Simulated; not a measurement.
Theory: DFT PBE, scalar-relativistic, plane waves, PAW. All cells share a 420 eV cutoff and Γ-centred k meshes spaced at most about 0.3 Å⁻¹ (about 0.25 or finer for metals, 2π included). No spin polarisation in the final relaxations.

These are static total energies at zero pressure. All come from trial cells, and lower structures may exist.

**Question.** Which of these relaxed structures of Mg2NiS3 is the lowest in energy?
A.

```cif
data_structure
_symmetry_space_group_name_H-M 'C2/c'
_symmetry_Int_Tables_number 15
_cell_length_a 15.1354
_cell_length_b 3.7349
_cell_length_c 7.3545
_cell_angle_alpha 90.000
_cell_angle_beta 104.084
_cell_angle_gamma 90.000
_cell_volume 403.25
loop_
_atom_site_label
_atom_site_type_symbol
_atom_site_symmetry_multiplicity
_atom_site_Wyckoff_symbol
_atom_site_fract_x
_atom_site_fract_y
_atom_site_fract_z
_atom_site_occupancy
Mg1 Mg 8 f 0.33742 0.00764 0.66904 1
Ni1 Ni 4 a 0.00000 0.00000 0.50000 1
S1 S 8 f 0.15732 0.00171 0.57843 1
S2 S 4 e 0.00000 0.35546 0.75000 1
```

B.

```cif
data_structure
_symmetry_space_group_name_H-M 'I4/mmm'
_symmetry_Int_Tables_number 139
_cell_length_a 3.6184
_cell_length_b 3.6184
_cell_length_c 14.9577
_cell_angle_alpha 90.000
_cell_angle_beta 90.000
_cell_angle_gamma 90.000
_cell_volume 195.84
loop_
_atom_site_label
_atom_site_type_symbol
_atom_site_symmetry_multiplicity
_atom_site_Wyckoff_symbol
_atom_site_fract_x
_atom_site_fract_y
_atom_site_fract_z
_atom_site_occupancy
Mg1 Mg 4 e 0.50000 0.50000 0.16473 1
Ni1 Ni 2 a 0.00000 0.00000 0.00000 1
S1 S 4 e 0.50000 0.50000 0.34243 1
S2 S 2 b 0.50000 0.50000 0.00000 1
```

**Answer.** A. It has Mg and Ni ordered on rock salt sites, space group C2/c (No. 15); the next, B, with Mg and Ni ordered on rock salt sites, space group I4/mmm (No. 139), lies 23 meV/atom higher. Counting S atoms around Mg and Ni (those within 1.25 times the shortest such distance or 1.15 times the sum of covalent radii), the lowest has Mg 6, Ni 4 and the next has Mg 6, Ni 6.

No Hubbard U is applied to the 3d shell of Ni. Trial moments died out on the coarse mesh in I4/mmm; another magnetic start might hold. Cells relaxed within their symmetry can be saddle points. The C2/c cell of Mg2NiS3 came from shaking the I4/mmm one. Some types were kept out of the candidates beforehand, so the set may lack a known form.

Wall times, where recorded: PBE single point (6 atoms), 11 s; PBE cell relaxation (2 runs, 6 to 12 atoms), 99 s to 4.9 min each. They ran on one thread of Intel Xeon 6975P-C (Granite Rapids). Launch command: `dft run input.yaml --threads 1 --pin off --max-ram 2560MiB --backend cpu --events-out ev --progress --plain --runs-dir out`. Each time covers all that its run computed. The hosts were shared, and the program was a development build.
